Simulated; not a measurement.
An input:

```yaml
crystal:
  lattice:
    - [0.0, 3.8081113733, 3.8081113733]
    - [3.8081113733, 0.0, 3.8081113733]
    - [3.8081113733, 3.8081113733, 0.0]
  atoms:
    - { symbol: Cs, position: [0.0, 0.0, 0.0] }
hamiltonian:
  xc: blyp
  pseudopotentials:
    kind: paw
    paw:
      Cs: "pseudopotentials/Cs.paw"
basis:
  ecutwfc: 420
  fft_grid_basis: typed
kpoints:
  mp_grid: { grid: [7, 7, 7], shift: [0, 0, 0] }
magnetization:
  spin_polarized: false
scf:
  occupations: { method: fermi_dirac, width: 0.1 }
relax:
  max_steps: 60
  f_tol: 0.01
  cell: {}
```

Output

```
Engine: dft, x86_64-unknown-linux-gnu
Pseudopotentials: kind: paw
Pseudopotential: Cs, paw, valence charge 9, recommended cutoff 420 eV (normal) 
Functional definition: BLYP
  parameter beta = 0.0042
  parameter a = 0.04918
  parameter b = 0.132
  parameter c = 0.2533
  parameter d = 0.349
  exchange = b88_x(beta = beta)
  correlation = lyp_c(a = a, b = b, c = c, d = d)
Crystal: 1 atoms, lattice volume = 110.448 Å³
Basis set: ecut = 420 eV, 2109 PW (Γ), exchange–correlation on 72×72×72 points (8 copies of the dense FFT grid, shifted against one another)
Bands: 9, of which v1, the nominal top of the filled ones, is band 5 counted from 1 (4 counted from 0)
Symmetry: 48 space group operations
Space group: Fm-3m (ITA 225), of the structure as read, at distance tolerance 4.8e-5 Å
k-points: 20 of 343
Non-local potential: Cs, projectors of the file, l = 0: 3, l = 1: 2, l = 2: 2, l = 3: 2
PAW form: soft (Blöchl's): semilocal exchange-correlation on the pseudo side does not see the compensation charge
PAW frozen core: Cs, regenerated for the run's functional, and the local potential with it (the file was generated under x = pbe(κ = 0.804, μ = 0.2195149727645171), c = pbe(β = 0.06672455060314922))
PAW one-centre angular grid: Cs, 194 points (default); XC on 64 Gauss nodes
Initial density: superposition of atomic densities (neutral atoms: chi_scale 0, normalization atom), corrected by the library's trained network
Initial wavefunctions: pseudopotential atomic-orbital guess
Functional: x = b88, c = lyp
SCF iter   1: F=—  HF=-5689.405332 eV  |F-HF|=—  |Δ(HF+E_count)|=         —  Δρ=1.28e-3  dr2=1.45e-3  ethr=1.77e-3  ⟨swp⟩=5.9  Hψ=1437  notcnv=0
SCF iter   2: F=—  HF=-5689.407194 eV  |F-HF|=—  |Δ(HF+E_count)|=   1.86e-3  Δρ=8.16e-4  dr2=7.37e-4  ethr=1.61e-5  ⟨swp⟩=2.2  Hψ=443  notcnv=0
SCF iter   3: F=—  HF=-5689.409230 eV  |F-HF|=—  |Δ(HF+E_count)|=   2.04e-3  Δρ=1.86e-4  dr2=9.32e-5  ethr=8.19e-6  ⟨swp⟩=2.7  Hψ=306  notcnv=0
SCF iter   4: F=—  HF=-5689.409517 eV  |F-HF|=—  |Δ(HF+E_count)|=   2.87e-4  Δρ=8.80e-5  dr2=2.75e-5  ethr=1.04e-6  ⟨swp⟩=2.8  Hψ=288  notcnv=0
SCF iter   5: F=—  HF=-5689.409577 eV  |F-HF|=—  |Δ(HF+E_count)|=   5.93e-5  Δρ=5.15e-5  dr2=6.59e-6  ethr=3.06e-7  ⟨swp⟩=3.0  Hψ=268  notcnv=0
...
SCF 4 converged in 8 iterations: F = -5689.419515 eV  dr2 = 4.24e-12
relax step   4: F+E_penalty+E_count = -5689.41951538 eV  Δ(F+E_penalty+E_count) = -1.327e-4 eV  max|allowed force component| = 0.000e0 eV/Å  Δτ_max = 0.0000 Å  P = +0.003 GPa  Ω = 124.503 Å³  energy of the carried Pulay correction = -1.937e-5 eV  (8 SCF iters, accepted)
Basis set: ecut = 420 eV, 2421 PW (Γ), exchange–correlation on 80×80×80 points (8 copies of the dense FFT grid, shifted against one another)
Initial wavefunctions: pseudopotential atomic-orbital guess (no wavefunctions were taken with the density)
iter 1 solved again at ethr=7.75e-8 eV; its pass at ethr=3.10e-3 eV (dr2=6.97e-6 eV) is discarded
SCF iter   1: F=—  HF=-5689.419552 eV  |F-HF|=—  |Δ(HF+E_count)|=         —  Δρ=9.13e-6  dr2=9.11e-9  ethr=7.75e-8  ⟨swp⟩=3.5  Hψ=2076  notcnv=0
SCF iter   2: F=—  HF=-5689.419556 eV  |F-HF|=—  |Δ(HF+E_count)|=   4.18e-6  Δρ=4.78e-6  dr2=2.55e-9  ethr=1.01e-10  ⟨swp⟩=2.0  Hψ=277  notcnv=0
SCF iter   3: F=—  HF=-5689.419557 eV  |F-HF|=—  |Δ(HF+E_count)|=   1.48e-6  Δρ=1.57e-7  dr2=2.11e-11  ethr=2.83e-11  ⟨swp⟩=2.0  Hψ=285  notcnv=0
SCF iter   4: F=-5689.419557 eV  HF=-5689.419557 eV  |F-HF|=7.30e-10  |Δ(HF+E_count)|=   1.74e-9  Δρ=7.96e-8  dr2=4.54e-12  ethr=1.00e-12  ⟨swp⟩=5.6  Hψ=667  notcnv=0
SCF 5 converged in 4 iterations: F = -5689.419557 eV  dr2 = 4.54e-12
relax step   5: F+E_penalty+E_count = -5689.41955749 eV  Δ(F+E_penalty+E_count) = -4.211e-5 eV  max|allowed force component| = 0.000e0 eV/Å  Δτ_max = 0.0000 Å  P = +0.005 GPa  Ω = 124.503 Å³  stress off target by 4.51e-3 GPa  SCF on the basis re-selected at this cell (its energy is not comparable with the rows above)  (4 SCF iters)
basis re-selected at this cell: Δ(F+E_penalty+E_count) = -4.211e-5 eV, ΔP = +0.001 GPa vs the last step (what re-selecting the basis moved, of the pressure what is left beyond the Pulay correction that the steps carried, after the strain that the cell walked since its last selection, with what the two solves' SCF thresholds leave and, on support functions, any second-order correction that the steps lacked; it is no measure of the basis error at this ecutwfc). The dense FFT grid was sized anew with the basis: this SCF ran on 40×40×40 points, the steps before it on 36×36×36, so part of this shift can come from that change (see relax.cell in the input reference). This SCF's stress stands 4.51e-3 GPa from its target on what of the cell is left free (relax.cell.stress_tol is 5.00e-2 GPa) and its largest allowed force component is 0.00e0 eV/Å (relax.f_tol is 1.00e-2 eV/Å): within both
SCF converged after 4 iterations
Free energy (F): -5689.419557 eV
Harris-Foulkes:  -5689.419557 eV  (|F-HF|=7.30e-10)
Internal energy: -5689.382147 eV  (E = F + TS)
E sigma→0 (E₀):  -5689.400852 eV
Entropy (-TS):   -0.037410 eV (-37.410 meV/atom)
Fermi energy:    2.328630 eV
--- Per-component energies (eV) ---
  E_band       = -92.793386
  E_kinetic    = 140.295976
  E_local      = -408.705915  (includes V_loc(G=0)·N_el)
  E_nonlocal   = 30.729129
  E_hartree    = 143.820912
  E_xc         = -170.326231
  E_vxc        = -121.230470  (∫ρ·V_xc dr)
  E_paw        = -5087.952864  (= ΣΔE_a)
  E_vpaw       = -21.523902  (= ΣTr[D̂ρ^β])
  E_aug_tail   = -0.000001  (compensation charges beyond the density's cutoff)
  E_ewald      = -337.328205
  E_core_change = 0.085052  (= ΣΔE_core)
  E_smearing   = -0.037410  (= −TS)
  E_closure    = 0.000000  (closes the sum)
  Σ components = -5689.419557   (vs F -5689.419557, Δ=0.00e0)
--- Forces (eV/Å), atoms counted from 1 ---
  atom   1  Cs    -0.00000000     0.00000000     0.00000000
  max |Σ_I F_I| component: 9.86e-31 eV/Å
--- Stress (GPa, compression-positive) ---
        0.004509      -0.000000       0.000000
       -0.000000       0.004509       0.000000
       -0.000000       0.000000       0.004509
  P = ⅓ Tr σ = 0.0045 GPa (0.045 kbar)
--- Relaxed structure (4 steps of the walk, 4 accepted, 1 SCFs on fresh bases) ---
  F+E_penalty+E_count = -5689.41955749 eV   max|allowed force component| = 0.000e0 eV/Å   (the final SCF, on the basis selected at the relaxed cell)
  cell:  # Å, volume = 124.5034 Å³
    - [1.041963773133141e-34, 3.9632406874680934, 3.9632406874680934]
    - [3.9632406874680934, -3.760822443811022e-34, 3.9632406874680934]
    - [3.9632406874680934, 3.9632406874680934, -2.9935310693261586e-34]
  atoms:
    - { symbol: Cs, position: [0.0, 0.0, 0.0] }
```

The BLYP relaxation behind this needed 2.6 s of wall time on 2 threads (processor not recorded). The program was a development build.
